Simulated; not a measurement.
Structure: an ordered 8-atom cell of Al3InN4 on the zincblende lattice (P-4m2), at its r2SCAN minimum. Space group P-4m2 (No. 115), tetragonal; conventional cell a = 3.193 Å, c = 9.079 Å, 11.57 Å³ an atom. Al is surrounded by 4 N at 1.90–1.91 Å; N is surrounded by 4 Al at 1.91 Å; Al is surrounded by 4 N at 1.91 Å; N is surrounded by 2 Al at 1.90 Å and 2 In at 2.13 Å; In is surrounded by 4 N at 2.13 Å.

```
Al N In
1.0
     3.19258    0.00000    0.00000
     0.00000    3.19258    0.00000
     0.00000    0.00000    9.07944
Al N In
3 4 1
Direct
  0.00000 0.00000 0.76834
  0.50000 0.50000 0.00000
  0.00000 0.00000 0.23166
  0.00000 0.50000 0.88427
  0.50000 0.00000 0.11573
  0.00000 0.50000 0.34487
  0.50000 0.00000 0.65513
  0.50000 0.50000 0.50000
```

The questions ask for values computed with a PAW code on this geometry. Non-magnetic throughout. Whether this structure exists isn't addressed.

Given (8×8×4 mesh): With PBE the gap is 2.07 eV and direct, at Γ.

Question: How does the gap change from PBE to PBE+SOC (8×8×4)?

Answer: The PBE+SOC gap is direct at Γ: 2.06 eV. The gap differs by -0.01 eV from PBE's.

Question: What does r2SCAN give for the gap (8×8×4 mesh)?

Answer: With r2SCAN the gap is 2.51 eV and direct, at Γ. The gap differs by +0.44 eV from PBE's.

Question: What do these levels agree on?

Answer: Spin-orbit coupling moves the least or the direct gap by up to 0.01 eV, so it can be left out where a tenth of an eV counts. Among these functionals the gap stays direct.

Only the levels marked +SOC include spin-orbit coupling.

Run but not listed, since they were read on a mesh alone, on too coarse a mesh, or into states of the vacuum: HSE06, PBE0.

Time and hardware: 5 timed runs behind this (inputs of 8 atoms) needed 5 to 25 s of wall time each (median 15 s), on 4 threads of AMD EPYC 7R43 (Zen 3). Of these: PBE band structure, 5 s; r2SCAN single point, 6.5 s; PBE relaxation, 21 s; r2SCAN relaxation, 25 s. Launch command: `dft run input.yaml --threads 4 --pin off --max-ram 6451MiB --backend cpu --events-out ev --progress --plain --runs-dir out`. This isn't a like-for-like benchmark. The hosts were shared, so the times are rough. The program was a development build.
